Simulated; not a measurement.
## Cd₃Hg₂S₅: rattling a relaxed structure

It was reached by relaxing an invented guess, and it needn't be the stable form of this composition.

Method: DFT PBE, scalar-relativistic, plane waves, PAW. Plane waves to 420 eV, a k mesh through Γ of 12×12×12 on the computed 10-atom cell and Gaussian smearing (0.02 eV); no spin polarisation.

The cell below (10 atoms, space group I-4m2 (No. 119)) is relaxed within its symmetry.

```cif
data_structure
_symmetry_space_group_name_H-M 'P 1'
_symmetry_Int_Tables_number 1
_cell_length_a 15.1627
_cell_length_b 15.1627
_cell_length_c 15.1627
_cell_angle_alpha 164.037
_cell_angle_beta 164.037
_cell_angle_gamma 22.649
_cell_volume 263.61
loop_
_atom_site_label
_atom_site_type_symbol
_atom_site_fract_x
_atom_site_fract_y
_atom_site_fract_z
_atom_site_occupancy
Cd1 Cd 0.90099 0.90099 0.00000 1
Cd2 Cd 0.50000 0.50000 0.00000 1
Cd3 Cd 0.09901 0.09901 0.00000 1
Hg1 Hg 0.69922 0.69922 0.00000 1
Hg2 Hg 0.30078 0.30078 0.00000 1
S1 S 0.35162 0.85162 0.50000 1
S2 S 0.95050 0.45050 0.50000 1
S3 S 0.54950 0.04950 0.50000 1
S4 S 0.14838 0.64838 0.50000 1
S5 S 0.75000 0.25000 0.50000 1
```

For the test it was strained at random (σ = 1.5 % a component), the atoms were moved at random (σ = 0.05 Å), and all was relaxed again on a coarse 4×4×4 mesh (in the run’s order of axes) with 0.10 eV smearing, with no symmetry imposed.

These runs have no spin–orbit coupling, which can matter for Hg.

Task: Is the structure stable against such a distortion?

Result: It returns, within 1 meV/atom of the unmoved cell on that mesh and with the same symmetry when read at 0.1 Å (P1 at 0.01 Å, so small strains and shifts remain). So it is stable against the distortions that fit this cell and that this random move excites. Modes that don't fit the cell aren't tested.

Wall times with 10 atoms in the input, where recorded: PBE single point, 10 s; PBE cell relaxation (2 runs), 1.8 to 8.2 min each. They ran on 4 threads of Intel Xeon at 2.5 GHz (Skylake/Cascade Lake). Launch command: `dft run input.yaml --threads 4 --pin off --max-ram 8192MiB --backend cpu --events-out ev --progress --plain --runs-dir out`. The times give a sense of scale, and aren't a controlled comparison. The hosts were shared, and the program was a development build.
